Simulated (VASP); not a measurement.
Input of a VASP 6.6.1 run:

Contents of POSCAR:

```
MgTe
1.0
    4.2102256343      0.0000000000      0.0000000000
   -2.1051128171      3.6461623549      0.0000000000
    0.0000000000      0.0000000000      6.8610786165
Mg Te
2 2
Direct
    0.0000000000      0.0000000000      0.0000000000
    0.0000000000      0.0000000000      0.5000000000
    0.3333333333      0.6666666667      0.2500000000
    0.6666666667      0.3333333333      0.7500000000
```

Contents of INCAR.step1:

```
SYSTEM = MgTe
PREC = Accurate ; ENCUT = 520
ISMEAR = 0 ; SIGMA = 0.01
LREAL = .FALSE. ; LASPH = .TRUE.
NELM = 100 ; NBANDS = 16
GGA = PE ; ALGO = Normal
EDIFF = 1E-4 ; LWAVE = .TRUE.
LCHARG = .FALSE.
```

INCAR.step2

```
SYSTEM = MgTe
PREC = Accurate ; ENCUT = 520
EDIFF = 1E-6 ; ISMEAR = 0
SIGMA = 0.01 ; LREAL = .FALSE.
LASPH = .TRUE. ; NELM = 100
ALGO = Normal ; ISIF = 2
LWAVE = .FALSE. ; LCHARG = .FALSE.
METAGGA = R2SCAN ; LMIXTAU = .TRUE.
NBANDS = 16 ; ISTART = 1
```

Contents of KPOINTS:

```
Automatic mesh
0
G
  6 6 4
  0 0 0
```

Potentials or basis: VASP PAW PBE potentials, release 64 (Mg, Te).

Run with:

```sh
$ cat potpaw_PBE.64/Mg/POTCAR potpaw_PBE.64/Te/POTCAR > POTCAR
$ cp INCAR.step1 INCAR
$ mpirun -np 1 vasp_std > vasp.out
$ cp INCAR.step2 INCAR
$ mpirun -np 1 vasp_std > vasp.out
```

Task: Estimate the pressure.

Result: -0.1 GPa.

Task: Estimate the band gap on the k mesh.

Result: 1.36 eV, indirect (least direct gap 2.69 eV).

Caveat: the PAW data sets were made with another functional, which shifts forces and pressure a little; spin-orbit coupling is left out, which moves the levels of the heavy elements. r2SCAN opens gaps a little over a GGA but as a rule still falls short of measured ones.

Run time: the r2SCAN single point behind this (4 atoms in its input) took 3.3 min of wall time on one MPI rank of Intel Xeon Platinum 8175M (Skylake/Cascade Lake). The host was shared with other jobs, which can slow a run.
